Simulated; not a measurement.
All numbers below come from DFT PBE, scalar-relativistic, plane waves, PAW. Settings: cutoff 420 eV, Γ-centred meshes spaced at most about 0.3 Å⁻¹, and about 0.25 Å⁻¹ or finer for metals (2π included), Gaussian smearing. No spin polarisation.

These are static total energies at zero pressure.

Compare these two cells of Be₂ZnTe₂Se, each relaxed at this level.

A.

```cif
data_structure
_symmetry_space_group_name_H-M 'I4/mmm'
_symmetry_Int_Tables_number 139
_cell_length_a 3.7541
_cell_length_b 3.7541
_cell_length_c 20.6866
_cell_angle_alpha 90.000
_cell_angle_beta 90.000
_cell_angle_gamma 90.000
_cell_volume 291.54
loop_
_atom_site_label
_atom_site_type_symbol
_atom_site_symmetry_multiplicity
_atom_site_Wyckoff_symbol
_atom_site_fract_x
_atom_site_fract_y
_atom_site_fract_z
_atom_site_occupancy
Be1 Be 4 d 0.00000 0.50000 0.25000 1
Zn1 Zn 2 b 0.50000 0.50000 0.00000 1
Te1 Te 4 e 0.00000 0.00000 0.32631 1
Se1 Se 2 a 0.00000 0.00000 0.00000 1
```

B.

```cif
data_structure
_symmetry_space_group_name_H-M 'P-4m2'
_symmetry_Int_Tables_number 115
_cell_length_a 3.5977
_cell_length_b 3.5977
_cell_length_c 11.9378
_cell_angle_alpha 90.000
_cell_angle_beta 90.000
_cell_angle_gamma 90.000
_cell_volume 154.52
loop_
_atom_site_label
_atom_site_type_symbol
_atom_site_symmetry_multiplicity
_atom_site_Wyckoff_symbol
_atom_site_fract_x
_atom_site_fract_y
_atom_site_fract_z
_atom_site_occupancy
Be1 Be 2 g 0.50000 0.00000 0.56804 1
Zn1 Zn 1 b 0.50000 0.50000 0.00000 1
Te1 Te 2 g 0.50000 0.00000 0.36430 1
Se1 Se 1 a 0.00000 0.00000 0.00000 1
```

Task: Which form is favoured at zero pressure, and by what margin per atom?

Result: A is lower, by 210 meV/atom. A has space group I4/mmm (No. 139), 24.3 Å³/atom and no gap on its mesh; B has space group P-4m2 (No. 115), 25.8 Å³/atom and no gap. Counting Se or Te atoms around Be and Zn (for each partner element, those within 1.25 times its shortest distance or 1.15 times the sum of covalent radii, where it is the nearest in units of that sum or under 1.3), A has Be 4, Zn 4 and B has Be 5, Zn 4. In A, Be has 4 Te at 2.45 Å and 4 Be at 2.65 Å; around Zn lie 4 Se at 2.65 Å; around Te lie 4 Be at 2.45 Å; Se has 4 Zn at 2.65 Å. In B, Be has 1 Te at 2.43 Å, 4 Te at 2.67 Å and 4 Be at 3.02 Å; Zn has 4 Se at 2.54 Å; Te has 1 Be at 2.43 Å and 4 Be at 2.67 Å; around Se lie 4 Zn at 2.54 Å. Both come from invented guesses.

Weakly bound directions are ill-defined at this level, which has no dispersion term (I4/mmm, P-4m2), and this can change margins and order among such cells. Spin–orbit coupling, which can matter for Te, is left out. The zero gap of I4/mmm may come from the functional, which often closes small gaps. Cells relaxed within their symmetry can be saddle points.
